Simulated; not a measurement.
BN (4H polytype) was relaxed with 4 functionals, cell and atoms free, the symmetry of the start kept (meshes: PBE 12×12×4, r2SCAN 12×12×4, PBEsol 12×12×4, LDA 12×12×4). All values are calculated for a non-magnetic cell, which may be hypothetical.

The r2SCAN result:
```
B N
1.0
     2.54800    0.00000    0.00000
    -1.27400    2.20663    0.00000
     0.00000    0.00000    8.37536
B N
4 4
Direct
  0.00000 0.00000 0.00039
  0.33333 0.66667 0.24969
  0.00000 0.00000 0.50039
  0.66667 0.33333 0.74969
  0.00000 0.00000 0.18699
  0.33333 0.66667 0.43793
  0.00000 0.00000 0.68699
  0.66667 0.33333 0.93793
```

It is hexagonal, P6_3mc (No. 186); a = 2.548 Å, c = 8.375 Å in the conventional setting, 5.89 Å³ an atom. B is surrounded by 4 N at 1.56 Å; B is surrounded by 4 N at 1.56–1.58 Å; N is surrounded by 4 B at 1.56 Å; N is surrounded by 4 B at 1.56–1.58 Å.

(1) What lattice does LDA give?

(2) How does the cell change with PBE?

(3) Held at the r2SCAN cell, what mean stress do LDA and PBE find, and does its sign point to their own minimum?

Results:

(1) a = 2.527 Å, c = 8.309 Å; the volume differs by -2.4 % from r2SCAN's. Around B lie 4 N at 1.55 Å; around B lie 4 N at 1.55–1.56 Å; around N lie 4 B at 1.55 Å (further sites aren't listed).

(2) a = 2.558 Å, c = 8.409 Å; the volume differs by +1.2 % from r2SCAN's. B has 4 N at 1.57 Å; B has 4 N at 1.57–1.58 Å; N has 4 B at 1.57 Å (further sites aren't listed).

(3) Yes. LDA -9.35 GPa, and its relaxed volume is -2.4 % from r2SCAN's; PBE +4.68 GPa, and its relaxed volume is +1.2 % from r2SCAN's. Compression counts positive, so a positive stress asks for a larger cell.

Wall times with 8 atoms in the input: LDA single point, 2 s; PBE band structure, 2.9 s; LDA relaxation, 11 s; PBEsol relaxation, 12 s; r2SCAN relaxation, 16 s; PBE relaxation, 17 s. They ran on 4 threads of Intel Xeon Platinum 8488C (Sapphire Rapids). Launch command: `dft run input.yaml --threads 4 --pin off --max-ram 7372MiB --backend cpu --events-out ev --progress --plain --runs-dir out`. The times give a sense of scale, and aren't a controlled comparison. The hosts were shared with other jobs. The program was a development build.
